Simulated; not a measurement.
# SbRu2 (C2/m): convergence with wavefunction cutoff

Aim: find how far wavefunction cutoff must go before the results for SbRu2 settle, at PBE. This setting moves, with any that are tied to it; all else stays.

Everything below comes from runs of the program. Logs are shortened: lines on timing, memory, paths and dates and some standing lists are left out, and cuts for length are marked.

**1. The structure**

It takes space group C2/m (No. 12, monoclinic). The conventional cell has a = 6.433 Å, b = 3.075 Å, c = 6.183 Å, α = 90.00°, β = 119.50°, γ = 90.00°. Sb (site symmetry 2/m) has 4 Ru at 2.11 Å as nearest neighbours. Ru (site symmetry m) has 2 Sb at 2.11 Å as nearest neighbours.

The cell was built by a generator and needn't be a form met in nature.

**2. With wavefunction cutoff 400 eV**

input.yaml reads:

```yaml
crystal:
  lattice:
    - [3.21674127, -1.53736171, 0.0]
    - [3.21674127, 1.53736171, 0.0]
    - [-3.0451364, 0.0, 5.38121799]
  atoms:
    - { symbol: Sb, position: [0.0, 0.0, 0.0] }
    - { symbol: Ru, position: [0.72460002, 0.72460002, 0.22939999] }
    - { symbol: Ru, position: [0.27539998, 0.27539998, 0.77060001] }
hamiltonian:
  xc: pbe
  pseudopotentials: { kind: nc_fr, accuracy: standard }
magnetization:
  noncollinear: true
  spin_orbit: true
kpoints:
  mp_grid: { grid: [8, 8, 4] }
scf:
  occupations: { method: fermi_dirac, width: 0.1 }
output:
  forces: true
  stress: true
  eigenvalues: true
basis:
  ecutwfc: "400 eV"
```

Potentials or basis: PseudoDojo standard (PBE files).

Launch:

```sh
dft run input.yaml --threads 2 --pin off --max-ram 5632MiB --backend cpu --events-out ev --progress --plain --runs-dir out
```

Run time: 18 s. Hardware: 2 threads of Arm Neoverse V2, shared host; peak memory 0.51 GiB.

Results:

| Property | Result |
| --- | --- |
| Free energy | -7846.3974 eV |
| Pressure | 95.7 GPa |
| Largest force | 17.787 eV/Å |
| Band gap on the k mesh | none (metal or under the smearing width) |

**3. With wavefunction cutoff 500 eV**

Changes to input.yaml since step 2:

```diff
@@ -24,2 +24,2 @@
 basis:
-  ecutwfc: "400 eV"
+  ecutwfc: "500 eV"
```

Potentials or basis: PseudoDojo standard (PBE files).

Launch:

```sh
dft run input.yaml --threads 2 --pin off --max-ram 5632MiB --backend cpu --events-out ev --progress --plain --runs-dir out
```

Wall time 24 s (2 threads of Arm Neoverse V2, shared host); peak memory 0.61 GiB.

What came out:

* Free energy: -7915.6938 eV
* Pressure: 97.1 GPa
* Largest force: 17.551 eV/Å
* Band gap on the k mesh: none (metal or under the smearing width)

**4. With wavefunction cutoff 600 eV**

Changes to input.yaml since step 3:

```diff
@@ -24,2 +24,2 @@
 basis:
-  ecutwfc: "500 eV"
+  ecutwfc: "600 eV"
```

Launch:

```sh
dft run input.yaml --threads 2 --pin off --max-ram 5632MiB --backend cpu --events-out ev --progress --plain --runs-dir out
```

Run time: 28 s. Hardware: 2 threads of Arm Neoverse V2, shared host; peak memory 0.72 GiB.

What came out:

```yaml
Free_energy: -7946.4024 eV
Pressure: 92.6 GPa
Largest_force: 16.702 eV/Å
Band_gap_on_the_k_mesh: none (metal or under the smearing width)
```

**5. With wavefunction cutoff 700 eV**

Changes to input.yaml since step 4:

```diff
@@ -24,2 +24,2 @@
 basis:
-  ecutwfc: "600 eV"
+  ecutwfc: "700 eV"
```

Launch:

```sh
dft run input.yaml --threads 2 --pin off --max-ram 5632MiB --backend cpu --events-out ev --progress --plain --runs-dir out
```

It took 33 s on 2 threads of Arm Neoverse V2, shared host; peak memory 0.84 GiB.

What came out:

| Quantity | Value |
| --- | --- |
| Free energy | -7958.0946 eV |
| Pressure | 92.8 GPa |
| Largest force | 16.733 eV/Å |
| Band gap on the k mesh | none (metal or under the smearing width) |

**6. With wavefunction cutoff 850 eV**

Changes to input.yaml since step 5:

```diff
@@ -24,2 +24,2 @@
 basis:
-  ecutwfc: "700 eV"
+  ecutwfc: "850 eV"
```

Potentials or basis: PseudoDojo standard (PBE files).

Launch:

```sh
dft run input.yaml --threads 2 --pin off --max-ram 5632MiB --backend cpu --events-out ev --progress --plain --runs-dir out
```

It took 46 s on 2 threads of Arm Neoverse V2, shared host; peak memory 1 GiB.

Results (log left out):

```yaml
Free_energy: -7962.5230 eV
Pressure: 93.1 GPa
Largest_force: 16.770 eV/Å
Band_gap_on_the_k_mesh: none (metal or under the smearing width)
```

**7. With wavefunction cutoff 1000 eV**

Changes to input.yaml since step 6:

```diff
@@ -24,2 +24,2 @@
 basis:
-  ecutwfc: "850 eV"
+  ecutwfc: "1000 eV"
```

Launch:

```sh
dft run input.yaml --threads 2 --pin off --max-ram 5632MiB --backend cpu --events-out ev --progress --plain --runs-dir out
```

Wall time 60 s (2 threads of Arm Neoverse V2, shared host); peak memory 1.2 GiB.

Results (log left out):

* Free energy: -7963.0452 eV
* Pressure: 93.1 GPa
* Largest force: 16.753 eV/Å
* Band gap on the k mesh: none (metal or under the smearing width)

**8. With wavefunction cutoff 1200 eV**

Changes to input.yaml since step 7:

```diff
@@ -24,2 +24,2 @@
 basis:
-  ecutwfc: "1000 eV"
+  ecutwfc: "1200 eV"
```

Launch:

```sh
dft run input.yaml --threads 2 --pin off --max-ram 5632MiB --backend cpu --events-out ev --progress --plain --runs-dir out
```

Wall time 77 s (2 threads of Arm Neoverse V2, shared host); peak memory 1.6 GiB.

It converged, with:

| Property | Result |
| --- | --- |
| Free energy | -7963.0802 eV |
| Pressure | 93.0 GPa |
| Largest force | 16.751 eV/Å |
| Band gap on the k mesh | none (metal or under the smearing width) |

**9. With wavefunction cutoff 1400 eV**

Changes to input.yaml since step 8:

```diff
@@ -24,2 +24,2 @@
 basis:
-  ecutwfc: "1200 eV"
+  ecutwfc: "1400 eV"
```

Potentials or basis: PseudoDojo standard (PBE files).

Launch:

```sh
dft run input.yaml --threads 2 --pin off --max-ram 5632MiB --backend cpu --events-out ev --progress --plain --runs-dir out
```

Run time: 1.7 min. Hardware: 2 threads of Arm Neoverse V2, shared host; peak memory 1.9 GiB.

The run converged. Its results:

```
Free energy            : -7963.0820 eV
Pressure               : 93.0 GPa
Largest force          : 16.750 eV/Å
Band gap on the k mesh : none (metal or under the smearing width)
```

**10. With wavefunction cutoff 1700 eV**

Changes to input.yaml since step 9:

```diff
@@ -24,2 +24,2 @@
 basis:
-  ecutwfc: "1400 eV"
+  ecutwfc: "1700 eV"
```

Potentials or basis: PseudoDojo standard (PBE files).

Launch:

```sh
dft run input.yaml --threads 2 --pin off --max-ram 5632MiB --backend cpu --events-out ev --progress --plain --runs-dir out
```

Output:

```text
Warning: RAYON_NUM_THREADS=2 ignored (pool sized by the plan → 2); use --threads N
Engine: dft, aarch64-unknown-linux-gnu
Pseudopotentials: kind: nc_fr
Pseudopotential: Sb, nc_fr, valence charge 15, recommended cutoff 1088.45545 eV (normal), Sb.nc_fr.paw (PseudoDojo's, or run here from an input of PseudoDojo's; its table is named by hamiltonian.pseudopotentials.accuracy)
Pseudopotential: Ru, nc_fr, valence charge 16, recommended cutoff 1142.878222 eV (normal), Ru.nc_fr.paw (PseudoDojo's, or run here from an input of PseudoDojo's; its table is named by hamiltonian.pseudopotentials.accuracy)
Functional definition: PBE
  parameter kappa = 0.804
  parameter beta = 0.06672455060314922
  exchange = pbe_x(kappa = kappa, mu = beta*pi^2/3)
  correlation = pbe_c(beta = beta)
non-collinear run that drives no moment, with spin-orbit: no starting moment large enough to seed its density (crystal.atoms[].spin), no starting occupations that ask for one, no magnetisation constraint and no magnetic field, so the semilocal B_xc is pinned to zero
Crystal: 3 atoms, lattice volume = 53.223 Å³
Basis set: ecut = 1700 eV, 8459 PW (Γ), exchange–correlation on 96×96×180 points (8 copies of the dense FFT grid, shifted against one another)
Bands: 58, of which v1, the nominal top of the filled ones, is band 47 counted from 1 (46 counted from 0)
Symmetry: 4 space group operations + 4 with time reversal
Magnetic group: BNS 12.59 (UNI 66), of the structure as read, at distance tolerance 3.8e-5 Å
k-points: 78 of 256
Projection manifold: j_resolved (fully-relativistic pseudo-atomic orbitals)
Non-local potential: Sb, projectors of the file, l = 0: 2, l = 1: 4, l = 2: 4, l = 3: 4
Non-local potential: Ru, projectors of the file, l = 0: 2, l = 1: 4, l = 2: 4
Initial density: superposition of atomic densities (chi_scale 0.1, normalization cell, long waves kept (reshape's long-wave potential 0.00 eV rms))
Initial wavefunctions: pseudopotential atomic-orbital guess
Functional: x = pbe(κ = 0.804, μ = 0.2195149727645171), c = pbe(β = 0.06672455060314922)
SCF iter   1: F=—  HF=-7964.099460 eV  |F-HF|=—  |Δ(HF+E_count)|=         —  Δρ=6.33e-2  dr2=3.87e0  dr2_m=0.00e0 (ungated)  ethr=3.10e-3  |M|=0.00e0 ∫|m|=0.00e0 μB  |m|>n=0.0e0 m-floor=0.0e0 τ_xc=0.0e0  β_m=0.30  ⟨swp⟩=10.0  Hψ=13706  notcnv=0  defer=74
[... 9 lines left out ...]
SCF iter   9: F=-7963.088398 eV  HF=-7963.088398 eV  |F-HF|=1.17e-8  |Δ(HF+E_count)|=   1.19e-7  Δρ=1.06e-5  dr2=4.89e-8  dr2_m=0.00e0 (ungated)  ethr=2.13e-10  |M|=0.00e0 ∫|m|=0.00e0 μB  |m|>n=0.0e0 m-floor=0.0e0 τ_xc=0.0e0  ⟨swp⟩=15.2  Hψ=13006  notcnv=0
SCF 1 converged in 9 iterations: F = -7963.088398 eV  dr2 = 4.89e-8
SCF converged after 9 iterations
Magnetization: |M| = 0.0000 μB,  M = (+0.0000, +0.0000, +0.0000) μB
Absolute magnetization: 0.0000 μB (∫|m|)
  site 0: m = (+0.0000, +0.0000, +0.0000) μB, |m| = 0.0000 μB  (R = 0.87 Å)
  site 1: m = (+0.0000, +0.0000, +0.0000) μB, |m| = 0.0000 μB  (R = 0.87 Å)
  site 2: m = (+0.0000, +0.0000, +0.0000) μB, |m| = 0.0000 μB  (R = 0.87 Å)
Free energy (F): -7963.088398 eV
Harris-Foulkes:  -7963.088398 eV  (|F-HF|=1.17e-8)
Internal energy: -7962.961845 eV  (E = F + TS)
E sigma→0 (E₀):  -7963.025121 eV
Entropy (-TS):   -0.126553 eV (-42.184 meV/atom)
Fermi energy:    17.313826 eV
--- Per-component energies (eV) ---
  E_band       = -339.820701
  E_kinetic    = 3294.181709
  E_local      = -5744.147664  (includes V_loc(G=0)·N_el)
  E_nonlocal   = -892.859413
  E_hartree    = 2082.238428
  E_xc         = -1561.742660
  E_vxc        = -1161.472059  (∫ρ·V_xc dr)
  E_ewald      = -5140.632244
  E_smearing   = -0.126553  (= −TS)
  E_closure    = -0.000000  (closes the sum)
  Σ components = -7963.088398   (vs F -7963.088398, Δ=0.00e0)
--- Forces (eV/Å), atoms counted from 1 ---
  atom   1  Sb     0.00000000     0.00000000     0.00000000
  atom   2  Ru     8.36236937     0.00000000    14.50265671
  atom   3  Ru    -8.36236937     0.00000000   -14.50265671
  max |Σ_I F_I| component: 1.78e-15 eV/Å
--- Stress (GPa, compression-positive) ---
       34.613578       0.000000      63.613921
        0.000000     155.543460       0.000000
       63.613921       0.000000      88.789813
  P = ⅓ Tr σ = 92.9823 GPa (929.823 kbar)
--- Band table (eV; the first three rows and the last of 78) ---
  k-point 0: bands = ["-54.4107", "-54.4107", "-54.3817", "-54.3817", "-27.0094", "-27.0094", "-26.8655", "-26.8655", "-23.9399", "-23.9399", "-23.6651", "-23.6651", "-23.4521", "-23.4521", "-23.3398", "-23.3398", "-12.7534", "-12.7534", "-12.5876", "-12.5876", "-11.6289", "-11.6289", "-11.4089", "-11.4089", "-11.3736", "-11.3736", "5.0931", "5.0931", "11.1123", "11.1123", "12.7701", "12.7701", "13.4585", "13.4585", "14.1418", "14.1418", "15.2090", "15.2090", "16.0302", "16.0302", "16.1641", "16.1641", "16.4954", "16.4954", "16.8910", "16.8910", "17.0423", "17.0423", "17.2768", "17.2768", "19.6037", "19.6037", "23.6206", "23.6206", "24.7746", "24.7746", "27.4290", "27.4290"]
  k-point 1: bands = ["-54.4098", "-54.4098", "-54.3825", "-54.3825", "-27.0050", "-27.0050", "-26.8698", "-26.8698", "-23.9339", "-23.9339", "-23.6709", "-23.6709", "-23.4467", "-23.4467", "-23.3461", "-23.3461", "-12.7533", "-12.7533", "-12.5876", "-12.5876", "-11.6289", "-11.6289", "-11.4089", "-11.4089", "-11.3737", "-11.3737", "5.1613", "5.1613", "10.9976", "10.9976", "12.8146", "12.8146", "13.4950", "13.4950", "14.1775", "14.1775", "15.1908", "15.1908", "15.8812", "15.8812", "16.0351", "16.0351", "16.1614", "16.1614", "16.7552", "16.7552", "17.0074", "17.0074", "17.0947", "17.0947", "21.0830", "21.0830", "23.6832", "23.6832", "25.2416", "25.2416", "26.9249", "26.9249"]
  k-point 2: bands = ["-54.4089", "-54.4089", "-54.3835", "-54.3835", "-27.0004", "-27.0004", "-26.8744", "-26.8744", "-23.9276", "-23.9276", "-23.6771", "-23.6771", "-23.4406", "-23.4406", "-23.3530", "-23.3530", "-12.7533", "-12.7533", "-12.5876", "-12.5876", "-11.6289", "-11.6289", "-11.4088", "-11.4088", "-11.3737", "-11.3737", "5.2326", "5.2326", "10.8713", "10.8713", "12.8662", "12.8662", "13.5332", "13.5332", "14.2004", "14.2004", "15.2058", "15.2058", "15.4744", "15.4744", "16.0438", "16.0438", "16.2390", "16.2390", "16.6278", "16.6278", "16.8174", "16.8174", "16.9541", "16.9541", "23.0995", "23.0995", "24.1339", "24.1339", "24.6562", "24.6562", "25.8557", "25.8557"]
  k-point 77: bands = ["-54.4044", "-54.4044", "-54.3831", "-54.3831", "-27.0038", "-27.0038", "-26.8936", "-26.8936", "-23.9324", "-23.9324", "-23.6890", "-23.6890", "-23.4440", "-23.4440", "-23.4075", "-23.4075", "-12.7517", "-12.7517", "-12.5661", "-12.5661", "-11.6307", "-11.6307", "-11.3802", "-11.3802", "-11.3519", "-11.3519", "6.6308", "6.6308", "10.4627", "10.4627", "12.1662", "12.1662", "13.5036", "13.5036", "13.6809", "13.6809", "15.5720", "15.5720", "15.8563", "15.8563", "16.7507", "16.7507", "16.9389", "16.9389", "17.3311", "17.3311", "17.5033", "17.5033", "18.0135", "18.0135", "20.0243", "20.0243", "21.3009", "21.3009", "22.5441", "22.5441", "23.2682", "23.2682"]
```

Run time: 2.3 min. Hardware: 2 threads of Arm Neoverse V2, shared host; peak memory 2.4 GiB.

Results:

```
Free energy            : -7963.0884 eV
Pressure               : 93.0 GPa
Largest force          : 16.741 eV/Å
Band gap on the k mesh : none (metal or under the smearing width)
```

**11. Result**

```tsv
wavefunction cutoff	energy less the tightest run, at zero smearing (meV/atom)	pressure (GPa)	largest force (eV/Å)	SCF cycles	CPU time (s)	peak memory (GiB)
400 eV	38896.92	95.69	17.787	9	35	0.51
500 eV	15798.26	97.15	17.551	9	47	0.61
600 eV	5562.21	92.56	16.702	9	55	0.72
700 eV	1664.65	92.79	16.733	9	66	0.84
850 eV	188.46	93.12	16.770	9	93	1
1000 eV	14.38	93.07	16.753	9	120	1.2
1200 eV	2.73	93.05	16.751	9	150	1.6
1400 eV	2.15	93.04	16.750	9	200	1.9
1700 eV	0.00	92.98	16.741	9	270	2.4
```

Against the tightest run, the pressure stays within 0.1 GPa from 1000 eV on. Not settled before the last step: the energy (to 1 meV/atom), the largest force (to 0.005 eV/Å). The tightest run that finished is the yardstick and may itself not be fully converged.

Caveats: the pressure on the cell as given is tens of GPa; forces of over 1 eV/Å show positions far from the minimum, so gaps and moduli don't describe the material at rest.
